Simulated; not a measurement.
Computed with DFT PBE, scalar-relativistic, plane waves, PAW. All cells share a 420 eV cutoff and Γ-centred k meshes spaced at most about 0.3 Å⁻¹ (about 0.25 or finer for metals, 2π included). No spin polarisation.

These are static total energies at zero pressure.

Two relaxed structures of Sn3TeO2:

A.

```
CELL_PARAMETERS angstrom
3.13092 0.00000 0.00000
0.00000 3.13092 0.00000
0.00000 0.00000 13.55541
ATOMIC_POSITIONS crystal
Sn 0.50000 0.50000 0.23238
Sn 0.50000 0.50000 0.50000
Sn 0.50000 0.50000 0.76762
Te 0.00000 0.00000 0.00000
O 0.00000 0.00000 0.29987
O 0.00000 0.00000 0.70013
```

B.

```
CELL_PARAMETERS angstrom
6.63492 0.00000 0.00000
-3.31746 5.74601 0.00000
0.00000 0.00000 3.35558
ATOMIC_POSITIONS crystal
Sn 0.50000 0.50000 0.50000
Sn 0.50000 0.00000 0.50000
Sn 0.00000 0.50000 0.50000
Te 0.00000 0.00000 0.00000
O 0.66667 0.33333 0.00000
O 0.33333 0.66667 0.00000
```

Question: Which form is favoured at zero pressure, and by what margin per atom?

Answer: B is lower, by 33 meV/atom. A has space group P4/mmm (No. 123), 22.1 Å³/atom and no gap on its mesh; B has space group P6/mmm (No. 191), 21.3 Å³/atom and no gap. Counting O or Te atoms around Sn (for each partner element, those within 1.25 times its shortest distance or 1.15 times the sum of covalent radii, where it is the nearest in units of that sum or under 1.3; the shortest distance is added where it exceeds 1.18 times the sum of covalent radii; a slash parts the counts of unlike sites), A has Sn 4/8 from 3.5 Å and B has Sn 4 from 2.5 Å. Both come from invented guesses.

Weakly bound directions are ill-defined at this level, which has no dispersion term (P4/mmm), and this can change margins and order among such cells. These runs have no spin–orbit coupling, which can matter for Te. The zero gap of P6/mmm may come from the functional, which often closes small gaps. Cells relaxed within their symmetry can be saddle points.
